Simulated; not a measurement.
# wurtzite-structured YS

The computed numbers are results of PBE, scalar-relativistic (no spin polarisation) in a plane-wave PAW code at 420 eV, 10×10×6 k-mesh, Gaussian smearing of 0.05 eV; PAW files: the program's generated set soft_2.

```
Y S
1.0
     4.27000    0.00000    0.00000
    -2.13500    3.69792    0.00000
     0.00000    0.00000    7.28021
Y S
2 2
Direct
  0.66667 0.33333 0.99475
  0.33333 0.66667 0.49475
  0.66667 0.33333 0.63045
  0.33333 0.66667 0.13045
```

The start was a prototype's sites filled with these elements. The Crystallography Open Database lists the compound in space group Fm-3m (rock salt), so this is a trial structure.

The cell has space group P6_3mc (read at 0.01 Å). In it the stress is 0.00, 0.00, 0.00, 0.00, 0.00, 0.00 GPa and the largest force component 0.001 eV/Å. Each change below starts from this cell, without further relaxation. Stress is in GPa, positive in compression, in the order xx, yy, zz, yz, xz, xy; energies are counted from the cell above and are free energies with the smearing's entropy, which match forces and stress in a metal.

Question: One atom was moved along a Cartesian axis, and these forces appeared. Which atom, and about how far?
```
atom  Fx (eV/Å)      Fy      Fz
  Y1      0.000  -0.280  -0.011
  Y2      0.000  -0.014   0.000
  S3      0.000   0.033  -0.001
  S4      0.000   0.261   0.012
```

Answer: Atom 1 (Y) is moved by 0.05 Å along y; the energy changes by 7.1 meV per cell.

Question: One atom was moved along a Cartesian axis, and these forces appeared. Which atom, and about how far?
| atom | Fx (eV/Å) | Fy | Fz |
| --- | --- | --- | --- |
| Y1 | 0.053 | 0.000 | 0.000 |
| Y2 | 0.439 | 0.037 | -0.029 |
| S3 | -0.459 | -0.037 | 0.038 |
| S4 | -0.033 | 0.000 | -0.009 |

Answer: Atom 3 (S) is moved by 0.08 Å along x; the energy changes by 18.4 meV per cell.

Question: What stress follows from an engineering strain of -2 % in xz, atoms carried along?

Answer: 0.02, 0.01, 0.01, 0.00, 0.34, 0.00 GPa; the energy changes by 2.4 meV per cell.
```
atom  Fx (eV/Å)      Fy      Fz
  Y1     -0.104  -0.003  -0.002
  Y2     -0.104   0.003  -0.002
  S3      0.105  -0.001   0.002
  S4      0.105   0.001   0.002
```
The change of the stress over the strain gives a clamped-atom stiffness of about 17.1 GPa for this component.
In a harmonic crystal the energy would rise by V(½Cε² − σ₀ε), with σ₀ the stress of the unstrained cell, = 2.4 meV, which matches.

Question: What stress follows from an engineering strain of 2 % in xy, atoms carried along?

Answer: 0.04, 0.02, 0.01, 0.00, 0.00, -0.63 GPa; the energy changes by 4.5 meV per cell.
```
atom  Fx (eV/Å)      Fy      Fz
  Y1      0.133  -0.003  -0.004
  Y2     -0.133   0.003  -0.004
  S3      0.134  -0.003   0.004
  S4     -0.134   0.003   0.004
```
The change of the stress over the strain gives a clamped-atom stiffness of about 32 GPa for this component.
In a harmonic crystal the energy would rise by V(½Cε² − σ₀ε), with σ₀ the stress of the unstrained cell, = 4.5 meV, which matches.

Question: All atoms and the cell are disturbed at random:
```
CELL_PARAMETERS angstrom
4.28709 0.00191 -0.01700
-2.14190 3.68347 -0.00637
-0.02898 -0.02927 7.18295
ATOMIC_POSITIONS crystal
Y 0.67267 0.34034 0.98571
Y 0.33135 0.66459 0.48276
S 0.66165 0.33052 0.65243
S 0.33434 0.66456 0.12950
```
Give the energy change, the stress and the forces.

Answer: 290.7 meV per cell; stress -1.10, -1.33, 8.43, 0.46, 0.26, -0.03 GPa.
```
atom  Fx (eV/Å)      Fy      Fz
  Y1     -0.056  -0.170   2.063
  Y2     -0.065  -0.078   0.824
  S3      0.063   0.072  -2.363
  S4      0.059   0.175  -0.525
```

Question: All atoms and the cell are disturbed at random:
```xyz
4
Lattice="4.3190 0.0126 -0.0101 -2.1485 3.6749 -0.0003 -0.0172 -0.0106 7.1336" Properties=species:S:1:pos:R:3 pbc="T T T"
Y     2.2368    1.2430    0.0417
Y     0.0686    2.3152    3.4214
S     1.9967    1.3112    4.4974
S     0.0173    2.4924    0.9385
```
Give the energy change, the stress and the forces.

Answer: 393.9 meV per cell; stress 2.77, 0.34, 4.78, -1.97, 2.84, -1.76 GPa.
```
atom  Fx (eV/Å)      Fy      Fz
  Y1     -0.453   0.337  -0.276
  Y2     -1.685   1.036   0.700
  S3      1.741  -1.038   0.587
  S4      0.396  -0.335  -1.011
```

Run times: 7 timed runs behind this (PBE single point; inputs of 4 atoms) needed 16 to 51 s of wall time each (median 28 s), on 2 threads of Arm Neoverse V2. Launch command: `dft run input.yaml --threads 2 --pin off --max-ram 2662MiB --backend cpu --events-out ev --progress --plain --runs-dir out`. The hosts were shared, so the times are rough. The program was a development build.
